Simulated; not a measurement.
# Equilibrium volume of Ni by functional

```yaml
crystal:
  lattice:
    - [0.00000, 1.75960, 1.75960]
    - [1.75960, 0.00000, 1.75960]
    - [1.75960, 1.75960, 0.00000]
  atoms:
    - { symbol: Ni, position: [0.00000, 0.00000, 0.00000] }
```

The cell was built from the fcc type and relaxed in the same program, and has space group Fm-3m; it needn't be a known or the stable phase.

All-electron LAPW, scalar-relativistic.

The runs use a Γ-centred 18×18×18 k mesh, Fermi–Dirac smearing of 0.08 eV, basis error target 1 meV/atom, spin-polarised from start moments Ni 1.5 μB.

With PBE, a Birch–Murnaghan fit over five volumes gives V0 = 10.90 Å³/atom, B0 = 198.1 GPa and B0′ = 4.95. At the listed cell (10.90 Å³/atom) the functionals give these pressures:

| functional | P (GPa) |
| --- | --- |
| PBE | -0.01 |
| LDA | -17.15 |
| PBEsol | -9.78 |
| r²SCAN | -6.82 |

(1) Taking the stiffness at this cell, B = B0 + B0′P = 198.1 GPa, to hold for all functionals, estimate each one's zero-pressure volume for this shape.

Answers

(1) Murnaghan's form from the cell, V0 = V (1 − B0′P/B)^(−1/B0′), gives LDA 10.14, PBEsol 10.43, r²SCAN 10.56 Å³/atom, against 10.90 for PBE; in length, LDA -2.4 %, PBEsol -1.5 %, r²SCAN -1.1 % from PBE. Each functional's own stiffness differs, by 20 to 30 % at times, and the shifts of volume are uncertain by as much.

Run times: 8 timed runs behind this took 19 to 37 s of wall time each (median 30 s), on one thread (processor not recorded). The program was a development build.
